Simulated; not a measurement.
## How long does this run take?

```yaml
crystal:
  lattice:
    - [2.8107010382, 1.622759001, 6.6999]
    - [-2.8107010382, 1.622759001, 6.6999]
    - [0.0, -3.245518002, 6.6999]
  atoms:
    - { symbol: Sr, position: [0.0, 0.0, 0.0] }
    - { symbol: Sr, position: [0.7981154132, 0.7981154132, 0.7981154132] }
    - { symbol: Sr, position: [0.2018845868, 0.2018845868, 0.2018845868] }
    - { symbol: V, position: [0.5939940887, 0.5939940887, 0.5939940887] }
    - { symbol: V, position: [0.4060059113, 0.4060059113, 0.4060059113] }
    - { symbol: O, position: [0.678541974, 0.678541974, 0.678541974] }
    - { symbol: O, position: [0.321458026, 0.321458026, 0.321458026] }
    - { symbol: O, position: [0.7316924553, 0.2321708944, 0.7316924553] }
    - { symbol: O, position: [0.7316924553, 0.7316924553, 0.2321708944] }
    - { symbol: O, position: [0.2321708944, 0.7316924553, 0.7316924553] }
    - { symbol: O, position: [0.2683075447, 0.7678291056, 0.2683075447] }
    - { symbol: O, position: [0.7678291056, 0.2683075447, 0.2683075447] }
    - { symbol: O, position: [0.2683075447, 0.2683075447, 0.7678291056] }
kpoints:
  mp_grid: { grid: [5, 5, 5] }
scf:
  occupations: { method: fermi_dirac, width: 0.02 }
hamiltonian:
  xc: r2scan
  pseudopotentials: { kind: paw, frozen_core: stored }
output:
  forces: true
  stress: true
  populations: true
  efg: { quadrupole_moments_barn: { Sr: 0.305, V: -0.052, O: -0.02558 } }
```

```sh
dft run input.yaml --threads 1 --pin off --max-ram 3072MiB --backend cpu --events-out ev --progress --plain --runs-dir out
```

It runs on 1 thread of Intel Xeon 6975P-C (Granite Rapids) (x86_64; 16 cores open to the job, memory cap 3.0 GiB, no GPU), a shared host with a load of 0.4 a core.

Question: Estimate the wall time and the peak memory.

Answer: About 26 s of wall time (26 s of CPU time) and 1.5 GiB. The run holds 104 valence electrons in 65 bands, about 4621 plane waves a k-point and 19 irreducible k-points, and took 9 SCF iterations. Times on a shared host vary by tens of per cent.
